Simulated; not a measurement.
# One structure, 3 elements: Al3As, Ga3As, In3As

Plane-wave DFT with scalar-relativistic PAW potentials, cutoff 420 eV, Γ-centred meshes chosen by cell and gap, Gaussian smearing with energies taken to zero width. Every cell was relaxed (cell and atoms) in a run of its own, within the symmetry of its start. Functional: PBE.

All members share space group P6_3/mmc and the same sites; only the element on one set of sites changes (Al, Ga, In). Members needn't be the stable form of their composition. Energies over the elements, where given, are against the elements' standard states in the same functional (H₂, N₂, O₂ and halogens uncorrected, Hg as a solid). The first member:

Space group P6_3/mmc (No. 194). a = 4.634 Å, b = 4.634 Å, c = 8.174 Å, α = 90.00°, β = 90.00°, γ = 120.00°
```csv
atom,site,symmetry,x,y,z
Al,2b,-6m2,0.0000,0.0000,0.2500
Al,4f,3m.,0.3333,0.6667,0.5783
As,2c,-6m2,0.3333,0.6667,0.2500
```

```csv
compound,V (Å³/atom),a (Å),c (Å),energy over elements (eV/atom)
Al3As,19.00,4.634,8.174,0.269
In3As,27.48,5.182,9.453,0.114
```

Task: Predict the member with Ga.

Result: V (Å³/atom) 21.19, a (Å) 4.769, c (Å) 8.605, energy over elements (eV/atom) 0.155. Interpolating linearly in period between Al and In would give 23.24 Å³/atom (9.7 % too large), with 0.192 eV/atom over the elements. Over the whole series the volume grows at each step down the group; all are metallic on the mesh; none is bound against its elements in this structure, and In comes closest.

Timing: 7 timed runs behind this needed 1.9 s to 6.7 min of wall time each (median 31 s), on one thread of Intel Xeon 6975P-C (Granite Rapids) or Intel Xeon Platinum 8259CL (Skylake/Cascade Lake), where recorded. Launch command of the longest: `dft run input.yaml --threads 1 --pin off --max-ram 2560MiB --backend cpu --events-out ev --progress --plain --runs-dir out`. Some hosts were shared, and the program was a development build.
